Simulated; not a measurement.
**ThPb$_{3}$, a known structure type with other elements, at an estimated volume**

```xyz
4
Lattice="4.9862 0.0000 0.0000 0.0000 4.9862 0.0000 0.0000 0.0000 4.9862" Properties=species:S:1:pos:R:3 pbc="T T T"
Th    0.0000    0.0000    0.0000
Pb    0.0000    2.4931    2.4931
Pb    2.4931    0.0000    2.4931
Pb    2.4931    2.4931    0.0000
```

Level: PBE, spin-orbit coupling; 420 eV; 7×7×7 Γ-centred mesh; fermi-dirac occupations (width 0.1 eV); the program, fixed geometry.

The state carries no moments; the state need not be the lowest.

Task: What does the stress say?

Result: The pressure is -2.2 GPa (compression positive), so with the atoms held at these fractions the cell would first shrink.

Task: What happens at the Fermi level?

Result: It is a metal, with about 2.9 states/eV a cell as the mean within 0.25 eV of the Fermi level, mostly Pb p (42 %), Th f (27 %) and Th d (23 %).

Task: How is the charge shared?

Result: Bader charges in e: Th +1.41, Pb -0.47. In the mean Th gives up most and Pb takes most.

Task: What is the formation energy?

Result: -0.26 eV an atom against the elements' usual phases (free molecules for gases, crystals otherwise, with no correction for O₂ or N₂), so it is bound against them; other compounds may still compete. Relaxing would lower it.

Origin: a known structure type with other elements, at an estimated volume, so it need not be a known compound.

The run behind this (4 atoms in its input) needed 46 s on 2 threads (processor not recorded). The program was a development build.
